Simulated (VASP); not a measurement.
# Polymorphs of Si

Which of 5 structures of Si is lowest in energy, and does the functional change the order? Phases are named by their space groups. The structure below is that of the P6_3/mmc phase.

Program: VASP 6.6.1. Level of theory: LDA; plane waves and PAW (Si), in the first sound run; inputs show where later runs differ. Results are calculated unless marked as measured.

The database entry behind the starting cell lists a pressure of 43.0 GPa, so it need not match the best structure at ambient conditions.

### Step 1. The starting structure

It takes space group P6_3/mmc (No. 194, hexagonal). Conventional cell: a = 2.444 Å, b = 2.444 Å, c = 4.152 Å, α = 90.00°, β = 90.00°, γ = 120.00°. Nearest to Si lie 12 Si at 2.44 to 2.51 Å.

### Step 2. Relax the crystal, LDA

One member in full, the P6_3/mmc phase: cell and atoms relax with the symmetry of the start.

This step took 2 runs in a row; the last is shown.

Level: LDA; plane waves and PAW (Si).

File INCAR:

```
SYSTEM = Si
PREC = Accurate
ENCUT = 450
EDIFF = 1E-07
NELM = 120
ISMEAR = 0
SIGMA = 0.02
LREAL = .FALSE.
ALGO = Normal
GGA = CA
NBANDS = 10
LASPH = .TRUE.
LORBIT = 11
LWAVE = .FALSE.
LCHARG = .FALSE.
KPAR = 4
IBRION = 2
NSW = 60
ISIF = 3
EDIFFG = -0.01
POTIM = 0.4
```

File POSCAR:

```
Si
1.0
    2.6701945228      0.0000000000      0.0000000000
   -1.3350972614      2.3124562938      0.0000000000
    0.0000000000      0.0000000000      4.4578799202
Si
2
Direct
    0.3333333330      0.6666666670      0.2500000000
    0.6666666670      0.3333333330      0.7500000000
```

File KPOINTS:

```
Automatic mesh
0
Gamma
11 11 6
0 0 0
```

PAW data sets: Si (LDA family, release 64).

The run is started by

```
mpirun -np 4 vasp_std
```

Log:

```text
[banner, memory and clock lines left out]
running    4 mpi-ranks, on    1 nodes
[...]
LDA part: xc-table for (Slater(with rela. corr.)+CA(PZ))
 , standard interpolation
 POSCAR, INCAR and KPOINTS ok, starting setup
[...]
entering main loop
       N       E                     dE             d eps       ncg     rms          rms(c)
DAV:   1     0.311809196258E+01    0.31181E+01   -0.32397E+03  1280   0.600E+02
DAV:   2    -0.108257230631E+02   -0.13944E+02   -0.13473E+02  1766   0.819E+01
DAV:   3    -0.111394397659E+02   -0.31372E+00   -0.31210E+00  1726   0.105E+01
DAV:   4    -0.111407186722E+02   -0.12789E-02   -0.12787E-02  1598   0.777E-01
[...]
DAV:   9    -0.110912658143E+02    0.25643E-06   -0.12043E-06  1498   0.759E-03    0.392E-03
DAV:  10    -0.110912653092E+02    0.50515E-06   -0.22506E-07  1588   0.271E-03    0.342E-03
DAV:  11    -0.110912653077E+02    0.14869E-08   -0.44800E-09   792   0.508E-04
   1 F= -.11091265E+02 E0= -.11091079E+02  d E =-.110913E+02
[...]
reached required accuracy - stopping structural energy minimisation
```

Run time: 2.8 s. Hardware: 4 MPI ranks of Intel Xeon 6975P-C (Granite Rapids), shared host; peak memory 0.47 GiB.

The logs omit lines about the potential files and the build; timing stands in the text.

From OUTCAR (step 2):

```text
  Total        0.0051300      0.0051300      0.0181228     -0.0000000     -0.0000000      0.0000000
  in kB        0.2985955      0.2985955      1.0548516     -0.0000000     -0.0000000      0.0000000
  external PRESSURE =       0.5506809 kB  Pullay stress =       0.0000000 kB

 POSITION                                       TOTAL-FORCE (eV/Angst)
 -----------------------------------------------------------------------------------
     -0.00000      1.54164      1.11447         0.000000     -0.000000      0.000000
      1.33510      0.77082      3.34341        -0.000000      0.000000      0.000000
 -----------------------------------------------------------------------------------
    total drift:                               -0.000000      0.000000     -0.000000

  FREE ENERGIE OF THE ION-ELECTRON SYSTEM (eV)
  ---------------------------------------------------
  free  energy   TOTEN  =       -11.0912653077 eV

  energy  without entropy=      -11.0908930279  energy(sigma->0) =      -11.09107917

 reached required accuracy - stopping structural energy minimisation

[... 3 further parts left out ...]
[key lines of the parts left out:]
E-fermi :  10.8021
```

This run gave:

| Item | Value |
| --- | --- |
| energy(sigma→0) of the program | -11.0911 eV |
| stress, compression positive | xx, yy, zz 0.03, 0.03, 0.11 GPa |
| volume | 27.526 Å³ |
| ionic steps | 1 |

### Step 3. Energy at another level, r2SCAN

The relaxed cell is held, and its energy is taken at another level.

Level: r2SCAN; plane waves and PAW (Si).

File INCAR:

```
SYSTEM = Si
PREC = Accurate
ENCUT = 450
EDIFF = 1E-06
NELM = 100
ISMEAR = 0
SIGMA = 0.02
LREAL = .FALSE.
ALGO = Normal
METAGGA = R2SCAN
LASPH = .TRUE.
NBANDS = 10
LORBIT = 11
LWAVE = .FALSE.
LCHARG = .FALSE.
KPAR = 4
```

POSCAR is that of step 2.

File KPOINTS:

```
Automatic mesh
0
Gamma
10 10 6
0 0 0
```

The run is started by

```
mpirun -np 4 vasp_std
```

Log:

```text
[banner, memory and clock lines left out]
running    4 mpi-ranks, on    1 nodes
[...]
|                                                                             |
|               ----> ADVICE to this user running VASP <----                  |
|                                                                             |
|     You enforced a specific xc type in the INCAR file but a different       |
|     [... a line on the potential file left out ...]
|     I HOPE YOU KNOW WHAT YOU ARE DOING!                                     |
|                                                                             |

 LDA part: xc-table for (None), standard interpolation
 POSCAR, INCAR and KPOINTS ok, starting setup
[...]
entering main loop
       N       E                     dE             d eps       ncg     rms          rms(c)
DAV:   1    -0.638387139437E+02   -0.63839E+02   -0.34007E+03  1120   0.626E+02
DAV:   2    -0.790505579617E+02   -0.15212E+02   -0.14451E+02  1468   0.855E+01
DAV:   3    -0.794080605430E+02   -0.35750E+00   -0.35667E+00  1518   0.116E+01
DAV:   4    -0.794092053300E+02   -0.11448E-02   -0.11445E-02  1406   0.789E-01
[...]
DAV:  10    -0.783387804026E+02   -0.55281E-05   -0.60413E-06  1570   0.219E-02    0.165E-02
DAV:  11    -0.783387864825E+02   -0.60799E-05   -0.23563E-05  1214   0.375E-02    0.181E-02
DAV:  12    -0.783387857568E+02    0.72567E-06   -0.21387E-07   728   0.358E-03
   1 F= -.78338786E+02 E0= -.78338665E+02  d E =-.240920E-03
```

It took 9.8 s on 4 MPI ranks; peak memory 0.49 GiB.

Parts of OUTCAR (step 3):

```text
  Total       -0.4414482     -0.4414482      0.2208388     -0.0000000     -0.0000000      0.0000000
  in kB      -25.6948193    -25.6948194     12.8540857     -0.0000000     -0.0000000      0.0000000
  external PRESSURE =     -12.8451843 kB  Pullay stress =       0.0000000 kB

 POSITION                                       TOTAL-FORCE (eV/Angst)
 -----------------------------------------------------------------------------------
     -0.00000      1.54164      1.11447        -0.000000      0.000000      0.000000
      1.33510      0.77082      3.34341         0.000000     -0.000000      0.000000
 -----------------------------------------------------------------------------------
    total drift:                               -0.000000      0.000000     -0.000000

  FREE ENERGIE OF THE ION-ELECTRON SYSTEM (eV)
  ---------------------------------------------------
  free  energy   TOTEN  =       -78.3387857568 eV

  energy  without entropy=      -78.3385448368  energy(sigma->0) =      -78.33866530

[... 1 part as in an earlier step ...]

[... 2 further parts left out ...]
[key lines of the parts left out:]
E-fermi :  10.8484
```

This run gave:

```
energy(sigma→0) of the program : -78.3387 eV
stress, compression positive   : xx, yy, zz -2.57, -2.57, 1.29 GPa
```

The run ends at a pressure of -1.28 GPa.

### Step 4. Energy at another level, r2SCAN+rVV10

The relaxed cell is held, and its energy is taken at another level.

Level: r2SCAN with rVV10; plane waves and PAW (Si).

Changes to INCAR since step 3:

```diff
@@ -10,2 +10,6 @@
 METAGGA = R2SCAN
+LUSE_VDW = .TRUE.
+IVDW_NL = 2
+BPARAM = 11.95
+CPARAM = 0.0093
 LASPH = .TRUE.
```

POSCAR is that of step 3.

KPOINTS is that of step 3.

The run is started by

```
mpirun -np 4 vasp_std
```

Log:

```text
[banner, memory and clock lines left out]
running    4 mpi-ranks, on    1 nodes
[...]
|                                                                             |
|               ----> ADVICE to this user running VASP <----                  |
|                                                                             |
|     You have switched on vdW-DFT.                                           |
|     This routine was written and supplied by Jiri Klimes. We recommend      |
|     that you carefully read and cite the following publications:            |
|       J. Klimes, D.R. Bowler, A. Michelides                                 |
|          J. Phys.: Cond Matt. 22 022201 (2010)                              |
|       J. Klimes, D.R. Bowler, A. Michelides                                 |
|          Phys. Rev. B. 83, 195131 (2011)                                    |
|     and references therein.                                                 |
|                                                                             |

 [... a notice as in an earlier step ...]

 LDA part: xc-table for (None), standard interpolation
 POSCAR, INCAR and KPOINTS ok, starting setup
[...]
entering main loop
       N       E                     dE             d eps       ncg     rms          rms(c)
Total rVV10 correction in eV:      0.0697668    10.8148106
Total rVV10 correction in eV:      0.0697668    10.8148106
Total rVV10 correction in eV:      0.0697668    10.8148106
Total rVV10 correction in eV:      0.0697668    10.8148106
DAV:   1    -0.637837647003E+02   -0.63784E+02   -0.34004E+03  1120   0.626E+02
DAV:   2    -0.789876936383E+02   -0.15204E+02   -0.14440E+02  1468   0.855E+01
DAV:   3    -0.793447700927E+02   -0.35708E+00   -0.35627E+00  1518   0.116E+01
DAV:   4    -0.793459105547E+02   -0.11405E-02   -0.11402E-02  1406   0.788E-01
DAV:   5    -0.793459144757E+02   -0.39210E-05   -0.39211E-05  1384   0.422E-02    0.672E+00
Total rVV10 correction in eV:      0.0675843    10.8148105
Total rVV10 correction in eV:      0.0675843    10.8148105
Total rVV10 correction in eV:      0.0675843    10.8148105
Total rVV10 correction in eV:      0.0675843    10.8148105
DAV:   6    -0.782706613545E+02    0.10753E+01   -0.86406E-02  1252   0.210E+00    0.417E+00
Total rVV10 correction in eV:      0.0642400    10.8148105
Total rVV10 correction in eV:      0.0642400    10.8148105
Total rVV10 correction in eV:      0.0642400    10.8148105
Total rVV10 correction in eV:      0.0642400    10.8148105
DAV:   7    -0.782740952752E+02   -0.34339E-02   -0.17049E-02  1320   0.109E+00    0.181E-01
Total rVV10 correction in eV:      0.0642961    10.8148105
Total rVV10 correction in eV:      0.0642961    10.8148105
Total rVV10 correction in eV:      0.0642961    10.8148105
Total rVV10 correction in eV:      0.0642961    10.8148105
DAV:   8    -0.782742951052E+02   -0.19983E-03   -0.15166E-04  1522   0.103E-01    0.468E-02
Total rVV10 correction in eV:      0.0642220    10.8148105
Total rVV10 correction in eV:      0.0642220    10.8148105
Total rVV10 correction in eV:      0.0642220    10.8148105
Total rVV10 correction in eV:      0.0642220    10.8148105
DAV:   9    -0.782744726946E+02   -0.17759E-03   -0.50327E-04  1246   0.168E-01    0.383E-02
Total rVV10 correction in eV:      0.0642448    10.8148105
Total rVV10 correction in eV:      0.0642448    10.8148105
Total rVV10 correction in eV:      0.0642448    10.8148105
Total rVV10 correction in eV:      0.0642448    10.8148105
DAV:  10    -0.782744783546E+02   -0.56600E-05   -0.57697E-06  1568   0.214E-02    0.161E-02
Total rVV10 correction in eV:      0.0642872    10.8148105
Total rVV10 correction in eV:      0.0642872    10.8148105
Total rVV10 correction in eV:      0.0642872    10.8148105
Total rVV10 correction in eV:      0.0642872    10.8148105
DAV:  11    -0.782744843618E+02   -0.60072E-05   -0.22679E-05  1210   0.367E-02    0.171E-02
Total rVV10 correction in eV:      0.0642821    10.8148105
Total rVV10 correction in eV:      0.0642821    10.8148105
Total rVV10 correction in eV:      0.0642821    10.8148105
Total rVV10 correction in eV:      0.0642821    10.8148105
DAV:  12    -0.782744836566E+02    0.70524E-06   -0.19882E-07   730   0.348E-03
Total rVV10 correction in eV:      0.0642819    10.8148105
Total rVV10 correction in eV:      0.0642819    10.8148105
Total rVV10 correction in eV:      0.0642819    10.8148105
Total rVV10 correction in eV:      0.0642819    10.8148105
Total rVV10 correction in eV:      0.0642825    10.8148105
Total rVV10 correction in eV:      0.0642825    10.8148105
Total rVV10 correction in eV:      0.0642825    10.8148105
Total rVV10 correction in eV:      0.0642825    10.8148105
   1 F= -.78274484E+02 E0= -.78274353E+02  d E =-.261037E-03
```

Elapsed: 21 s, on 4 MPI ranks; peak memory 0.7 GiB.

OUTCAR, selected parts (step 4):

```text
  LATTYP: Found a hexagonal cell.
 ALAT       =     2.6701945228
 C/A-ratio  =     1.6694963165

 Subroutine GETGRP returns: Found 24 space group operations
 (whereof 12 operations were pure point group operations)

The static configuration has the point symmetry D_3d.
 The point group associated with its full space group is D_6h.

 Found     56 irreducible k-points:

   dimension x,y,z NGX =    18 NGY =   18 NGZ =   32
   dimension x,y,z NGXF=    36 NGYF=   36 NGZF=   64

   ENCUT  =  450.0 eV  33.07 Ry    5.75 a.u.   4.62  4.62  7.71*2*pi/ulx,y,z

   NELECT =       8.0000    total number of electrons

 E-fermi :  10.8421

 k-point     1 :       0.0000    0.0000    0.0000
  band No.  band energies     occupation
      1      -4.8215      2.00000
      2       2.5201      2.00000
      3       3.1189      2.00000
      4      20.5580      0.00000
      5      20.5580      0.00000
      6      21.7920      0.00000
      7      21.7920      0.00000
      8      22.8857      0.00000
    ...

 k-point     2 :       0.1000   -0.0000    0.0000
  band No.  band energies     occupation
      1      -4.5330      2.00000
      2       2.8033      2.00000
      3       3.3915      2.00000
      4      17.2214      0.00000
      5      18.8596      0.00000
      6      20.9268      0.00000
      7      22.8598      0.00000
      8      23.1531      0.00000
    ...

  Total       -0.5068697     -0.5068697      0.1405710      0.0000000      0.0000000     -0.0000000
  in kB      -29.5027254    -29.5027255      8.1820365      0.0000000      0.0000000     -0.0000000
  external PRESSURE =     -16.9411382 kB  Pullay stress =       0.0000000 kB

 POSITION                                       TOTAL-FORCE (eV/Angst)
 -----------------------------------------------------------------------------------
     -0.00000      1.54164      1.11447         0.000000      0.000000      0.000000
      1.33510      0.77082      3.34341        -0.000000      0.000000      0.000000
 -----------------------------------------------------------------------------------
    total drift:                               -0.000000      0.000000     -0.000000

  FREE ENERGIE OF THE ION-ELECTRON SYSTEM (eV)
  ---------------------------------------------------
  free  energy   TOTEN  =       -78.2744836566 eV

  energy  without entropy=      -78.2742226194  energy(sigma->0) =      -78.27435314

 total charge
# of ion       s       p       d       tot
------------------------------------------
    1        0.811   0.756   0.000   1.567
    2        0.811   0.756   0.000   1.567
--------------------------------------------------
tot          1.622   1.511   0.000   3.133

[... 2 parts as in an earlier step ...]

[... 7 further parts left out ...]
```

Numbers from this step:

| Quantity | Value |
| --- | --- |
| energy(sigma→0) of the program | -78.2744 eV |
| stress, compression positive | xx, yy, zz -2.95, -2.95, 0.82 GPa |

The run ends at a pressure of -1.69 GPa.

### Step 5. The whole series

Notes on database entries: that of P6_3/mmc Si lists a pressure of 43.0 GPa.

Hybrid runs start from orbitals of a short LDA run, not shown.

Runs beyond LDA use the data sets made with LDA; this shifts their levels slightly, and their total energies have another zero.

The other members went through these steps as far as the tables show, with one cutoff; 26 runs are not shown. The session took 0.74 core hours (wall time by ranks) on a shared machine.

Gaps are left out of the table: they were read on meshes alone, which can miss band edges, and a phase here has under a picked 1.5 eV.

Energies from the Fd-3m phase; other levels are single points on the cells relaxed at LDA.

```
   phase  atoms  space group at the start  space group relaxed  volume (Å³/f.u.)  energy, LDA (meV/f.u.)  energy, r2SCAN (meV/f.u.)  energy, r2SCAN+rVV10 (meV/f.u.)
   Fd-3m      2                       227                  227              19.7                     0.0                        0.0                              0.0
     R-3      8                       148                  148              17.5                   118.3                      201.4                            184.5
    Ia-3      8                       206                  206              17.7                   121.5                      193.5                            178.0
I4_1/amd      2                       141                  141              14.9                   209.8                      435.5                            401.3
P6_3/mmc      2                       194                  194              13.8                   412.2                      685.7                            644.3
```

### Step 6. What came out

* lowest at LDA: Fd-3m, 118.3 meV/f.u. under R-3
* lowest at r2SCAN: Fd-3m, 193.5 meV/f.u. under Ia-3
* lowest at r2SCAN+rVV10: Fd-3m, 178.0 meV/f.u. under Ia-3

All levels put the same phase lowest, though the order above it changes. Meshes were set by a spacing in reciprocal space, rounded up for each cell and run, and were not tested; margins of about 10 meV per atom that involve metallic or gapless phases need denser ones. Dielectric columns are linear response at the first level, on meshes of their own. Only the first level is at its own zero pressure; the others are single points under whatever pressure they find in these cells, which can shift small differences. Vibrations, surfaces and strain are left out.

[Lines on the potential files, build, host, timing and source positions are cut from VASP's logs without a mark.]

[Logs are printed without paths, hosts, clocks, repeated set-up lines and the standing remarks that a program may print on its own settings, such as how far it seeks lower states.]

[Hosts, paths, dates, database ids (printed as entryN), source tags and the programs' standing remarks are cut or masked in the printed files.]

[In band tables of VASP the shares of atoms and orbitals are scaled to a sum of 1 inside the atoms' spheres.]
